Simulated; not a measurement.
A free-standing honeycomb monolayer of RbBr at its r2SCAN geometry, run in a plane-wave code at 3 levels of theory. Values at 0 K without nuclear motion; no magnetic order is allowed, and the phase may be a hypothetical one.

The HSE06 input:
```yaml
crystal:
  lattice:
    - [5.6916224837, 0.0, 0.0]
    - [-2.8458112419, 4.9290896597, 0.0]
    - [0.0, 0.0, 24.6]
  atoms:
    - { symbol: Rb, position: [0.3333333333, 0.6666666667, 0.3334999604] }
    - { symbol: Br, position: [0.6666666667, 0.3333333333, 0.3331667063] }
  periodic: [true, true, false]
kpoints:
  mp_grid: { grid: [6, 6, 1] }
  band_path:
    path: [[0.0, 0.0, 0.0], [0.5, 0.0, 0.0], [0.3333333333, 0.3333333333, 0.0]]
    npoints: 1
hamiltonian:
  xc: hse06
scf:
  occupations: { method: fixed }
  n_extra_bands: 4
output:
  forces: true
  stress: true
  eigenvalues: true
```

Main results, then, where recorded, the levels near the gap in eV from the Fermi energy (columns number the bands from 0), one row a point of the path (Γ, M, K):
```
Crystal: 2 atoms, lattice volume = 690.141 Å³
Symmetry: 6 space group operations
Space group: P3m1 (ITA 156)
```
```
Basis set: ecut = 420 eV, 13511 PW (Γ)
k-points: 7 of 36 (time reversal used)
Exchange kernel: α = 0.2500, screened, ω = 0.2079 Å⁻¹, Wigner–Seitz truncation, v(0) = 1046.8963 eV·Å³, q-mesh 6×6×1
hybrid outer 1: dexx = +2.208e-3 eV, tail = 6.74e-6 eV
hybrid outer 2: dexx = +1.007e-7 eV, tail = 2.87e-9 eV, Δε = 2.74e-4 eV, ΔF = 1.75e-4 eV/Å
hybrid SCF converged: 2 outer / 10 inner (+2 warm-up)
Free energy (F): -6058.141148 eV
Fermi energy:    -6.538616 eV
--- Forces (eV/Å), atoms counted from 1 ---
  atom   1  Rb      0.00000      0.00000    -0.00350
  atom   2  Br      0.00000      0.00000      0.00346
--- 2D stress c σ (N/m, compression-positive) ---
       -0.045019       0.000000       0.000000
        0.000000      -0.045019       0.000000
        0.000000       0.000000       0.000000
  P = ½ c Tr σ = -0.0450 N/m
```
```tsv
band_5	band_6	band_7	band_8	band_9	band_10
-0.201	-0.201	0.000	5.264	6.323	6.818
-0.385	-0.066	-0.010	6.933	7.051	7.274
-0.372	-0.081	-0.011	7.083	7.265	7.395
```

With HSE06 the gap is 5.26 eV and direct, at Γ.

Question: Another run on the same cell gave
```
Basis set: ecut = 420 eV, 13511 PW (Γ)
k-points: 7 of 36 (time reversal used)
hybrid outer 1: dexx = +2.144e-3 eV, tail = 6.72e-6 eV
hybrid outer 2: dexx = +8.656e-8 eV, tail = 5.94e-8 eV, Δε = 7.65e-4 eV
hybrid SCF converged: 2 outer / 8 inner (+4 warm-up)
Free energy (F): -6056.590538 eV
Fermi energy:    -6.416670 eV
```
```tsv
band_10	band_11	band_12	band_13	band_14	band_15	band_16	band_17	band_18	band_19	band_20	band_21
-0.589	-0.589	-0.168	-0.168	-0.029	-0.029	5.141	5.141	6.200	6.200	6.693	6.693
-0.649	-0.649	-0.189	-0.189	-0.006	-0.006	6.809	6.809	6.927	6.927	7.151	7.151
-0.729	-0.488	-0.350	-0.069	-0.060	0.000	6.949	6.970	7.133	7.152	7.270	7.272
```
Which level of theory gave it?

Answer: It is HSE06+SOC, judged by the exchange loop and the size of the gap (a near hybrid could fit too), with spin-orbit coupling since the bands come doubled, on 6×6×1; the blocks that differ from the first input, but for the band path:
```yaml
scf:
  occupations: { method: fixed }
  n_extra_bands: 8
magnetization:
  noncollinear: true
  spin_orbit: true
output:
  eigenvalues: true
```
With HSE06+SOC the valence top lies at K and the conduction bottom at Γ, 5.14 eV higher; the smallest vertical gap, at Γ, is 5.17 eV.

Question: Another run on the same cell gave
```
Basis set: ecut = 420 eV, 13511 PW (Γ)
k-points: 7 of 36 (time reversal used)
hybrid outer 1: dexx = +3.350e-3 eV, tail = 1.02e-5 eV
hybrid outer 2: dexx = +2.112e-7 eV, tail = 6.69e-9 eV, Δε = 2.83e-4 eV, ΔF = 1.40e-4 eV/Å
hybrid SCF converged: 2 outer / 11 inner (+2 warm-up)
Free energy (F): -6057.894517 eV
Fermi energy:    -6.937135 eV
--- Forces (eV/Å), atoms counted from 1 ---
  atom   1  Rb      0.00000      0.00000    -0.00352
  atom   2  Br      0.00000      0.00000      0.00345
--- 2D stress c σ (N/m, compression-positive) ---
       -0.047713       0.000000       0.000000
        0.000000      -0.047713       0.000000
        0.000000       0.000000       0.000000
  P = ½ c Tr σ = -0.0477 N/m
```
```tsv
band_5	band_6	band_7	band_8	band_9	band_10
-0.199	-0.199	0.000	5.970	6.887	7.286
-0.388	-0.061	-0.010	7.637	7.758	7.942
-0.373	-0.079	-0.010	7.816	7.978	8.102
```
Which level of theory gave it?

Answer: It is PBE0, judged by the exchange loop and the size of the gap (a near hybrid could fit too), on 6×6×1; the blocks that differ from the first input, but for the band path:
```yaml
hamiltonian:
  xc: pbe0
```
PBE0 gives a direct gap of 5.97 eV at Γ. The mean stress, 0.0 N/m, is small, and the program warns that its thresholds are loose for a hybrid's stress.

Totals of different functionals, or with and without spin-orbit coupling, can't be compared.

Only the levels marked +SOC include spin-orbit coupling.

For some runs the program warns that the potential is rough where the density is thin, which bears on empty states near the vacuum.

Time and hardware: 6 timed runs behind this (inputs of 2 atoms) took 3.7 to 36 s of wall time each (median 18 s), on 2 threads of AMD EPYC 7R13 (Zen 3), plus one NVIDIA H100 GPU for 5 of the runs. Among them: r2SCAN relaxation, 3.7 s on one NVIDIA H100 GPU, with 2 threads; PBE band structure, 6.6 s on 2 threads; PBE relaxation, 7.7 s on one NVIDIA H100 GPU, with 2 threads; PBE0 single point, 27 s on one NVIDIA H100 GPU, with 2 threads; HSE06 single point, 28 s on one NVIDIA H100 GPU, with 2 threads. Each time covers all that its run computed. The hosts were shared, and the program was a development build.
